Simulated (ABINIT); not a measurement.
Runs of ABINIT 10.8.3 (patched build) on PrN. It takes space group Fm-3m (No. 225, cubic). The conventional cell has a = 5.150 Å, b = 5.150 Å, c = 5.150 Å, α = 90.00°, β = 90.00°, γ = 90.00°. Pr (site symmetry m-3m) is surrounded by 6 N at 2.58 Å. N (site symmetry m-3m) has 6 Pr at 2.58 Å as nearest neighbours. The cell comes from a database or a generator and needn't be the stable form of this composition.

```tsv
level	potentials or basis	U	gap on the mesh (eV)	moment (μB)
PBE+U	JTH PAW PBE v2.0	Pr f U = 6 eV	none	(a)
PBE+U	JTH PAW PBE v2.0	Pr f U = 7 eV, J = 0.9 eV	none	1.92
PBE+U	JTH PAW PBE v2.0	Pr f U = 3 eV	none	1.92
PBEsol+U	JTH PAW PBE v2.0	Pr f U = 6 eV	none	1.94
PBE+U	JTH PAW PBE v2.0	Pr f U = 4 eV	none	1.97
LDA+U	JTH PAW LDA v2.0	Pr f U = 6 eV	none	1.97
```

Alike in all rows: task single point; spin collinear, ferromagnetic start; cell as given; k mesh 6 × 6 × 6; cutoff (eV) 680; smearing gaussian 0.05 eV.

Question: Estimate the missing entries.

Answer: (a) 1.70.

Caveats: the magnetic or orbital state may not be the lowest; spin-orbit coupling is left out, which moves the levels of the heavy elements.

A k mesh can miss the band edges, and the runs leave out spin-orbit coupling on Pr.

A gap of «none» marks a metal or a gap under the smearing width.

Wall time of the runs with 2 atoms in the input: LDA+U single point, 83 s; PBE+U single point (4 runs), 74 s to 2.9 min each; PBEsol+U single point, 1.8 min. They ran on one thread of Arm Neoverse V1. Launch command: `abinit run.abi > log 2>&1`. Each time covers all that its run computed. The hosts were shared, so the times are rough.
